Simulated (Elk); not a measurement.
## A metal with nuclear charge 24.69 (Cr–Mn)

In a virtual crystal each site holds one averaged atom with a fractional nuclear charge, a model of a random alloy or of doping without local disorder.

Elk 11.2.3 (with local patches), all-electron APW+lo, PBE, scalar-relativistic bands, R·Kmax = 7.5, lmax = 8, energies extrapolated to zero smearing, Fermi–Dirac smearing of 0.082 eV, spheres of 2.20 bohr, meshes bcc 19×19×19, fcc 18×18×18, hcp 17×17×10; all structures at 11.26 Å³/atom, hcp at c/a = 1.62. For eight real non-magnetic metals such differences agreed with a second LAPW code within 2 meV/atom on the same meshes, but the meshes themselves leave up to 10 meV/atom. N(EF) comes from the interpolated density of states. The volume was set, not relaxed. Ferromagnetic starts of bcc and fcc and hcp fell back to the non-magnetic state.

Antiferromagnetic order, which Cr and Mn prefer near zero pressure, wasn't tried.

Q: Which structure is lowest at this volume?

A: bcc, 42 meV/atom below fcc:

| structure | E − E(bcc, no spin) (meV/atom) | N(EF), interpolated DOS (states/eV/atom) |
| --- | --- | --- |
| bcc | 0.0 | 1.89 |
| fcc | 42.1 | 1.38 |
| hcp | 67.5 | 1.76 |

Run times: 3 timed runs behind this needed 14 to 36 s of wall time each, on one thread of Arm Neoverse V2. Launch command: `OMP_NUM_THREADS=1 elk`. The hosts were shared with other jobs.
